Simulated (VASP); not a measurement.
# SrO: surface energy

SrO, slab, 12 atoms in the cell. RPBE; PAW potentials Sr_sv, O (PBE set).

Crystal: SrO, Fm-3m; Vacuum (Å): 12; k-point spacing in the plane (1/Å): 0.35; Face: (1 1 0); Atomic planes: 6; Free planes on each face: all; Starting cell: bulk cell relaxed first with the same functional.

## Input

INCAR.step1:
```
PREC     = Accurate       # precision mode
ENCUT    = 525            # plane-wave cutoff, eV
EDIFF    = 1E-7           # SCF threshold, eV
ISMEAR   = 0              # smearing method
SIGMA    = 0.05           # smearing width, eV
LREAL    = False          # projectors in reciprocal space
LASPH    = True           # aspherical terms in the spheres
ALGO     = Normal         # electronic algorithm
NELM     = 120            # most SCF steps
LWAVE    = False          # write WAVECAR
LCHARG   = False          # write CHGCAR
GGA      = RP             # functional
KPAR     = 8             
```

INCAR.step2, as INCAR.step1 but for:
```
- KPAR = 8
```

INCAR.step3, as INCAR.step2 but for:
```
+ LVHAR = True
+ LVACPOTAV = True
+ LDIPOL = True
+ IDIPOL = 3
+ DIPOL = 0.5 0.5 0.5
+ IBRION = 2
+ NSW = 80
+ EDIFFG = -0.005
+ ISIF = 2
```

KPOINTS.step1:
```
Automatic mesh
0
Gamma
  5 4 29
  0 0 0
```

KPOINTS.step2:
```
Automatic mesh
0
Gamma
  5 4 1
  0 0 0
```

POSCAR.step1:
```
SrO
1.0
    3.7235107287      0.0000000000      0.0000000000
    0.0000000000      5.2658393721      0.0000000000
    1.8617553644      2.6329196861      1.8617553644
Sr O
1 1
Direct
    0.0000000000      0.5000000000      0.0000000000
    0.0000000000      0.0000000000      0.0000000000
```

POSCAR.step2:
```
SrO
1.0
    3.7235107287      0.0000000000      0.0000000000
    0.0000000000      5.2658393721      0.0000000000
    0.0000000000      0.0000000000     21.3087768208
Sr O
6 6
Direct
    0.2500000000      0.7500000000      0.2815741162
    0.7500000000      0.2500000000      0.3689444697
    0.2500000000      0.7500000000      0.4563148233
    0.7500000000      0.2500000000      0.5436851767
    0.2500000001      0.7500000000      0.6310555303
    0.7500000001      0.2500000000      0.7184258838
    0.2500000000      0.2500000000      0.2815741162
    0.7500000000      0.7500000000      0.3689444697
    0.2500000000      0.2500000000      0.4563148233
    0.7500000000      0.7500000000      0.5436851767
    0.2500000001      0.2500000000      0.6310555303
    0.7500000001      0.7500000000      0.7184258838
```

Commands (each step's output is kept before the next begins):
```
cat potpaw_PBE.64/Sr_sv/POTCAR potpaw_PBE.64/O/POTCAR > POTCAR
cp INCAR.step1 INCAR
cp KPOINTS.step1 KPOINTS
cp POSCAR.step1 POSCAR
mpirun -np 8 vasp_std > vasp.out
rm WAVECAR CHG
cp INCAR.step2 INCAR
cp KPOINTS.step2 KPOINTS
cp POSCAR.step2 POSCAR
mpirun -np 8 vasp_std > vasp.out
rm WAVECAR CHG
cp INCAR.step3 INCAR
mpirun -np 8 vasp_std > vasp.out
```

## Result

- Surface energy (J/m²): 0.98
- Surface energy, atoms not relaxed (J/m²): 1.20

Ionisation potential: 3.06 eV on both faces.

Electron affinity: 1.41 eV on both faces.

Spacings from the top against the bulk: -15.7 %, +12.0 %, -8.4 %.

Limits: The face is cut as in the bulk; no reconstruction is tried; band edges are those on the mesh, and even and odd meshes hold different points.

VASP 6.6.1 took 804 s on 8 cores (Intel Xeon Platinum 8375C @ 2.90GHz (Ice Lake)), a shared host.
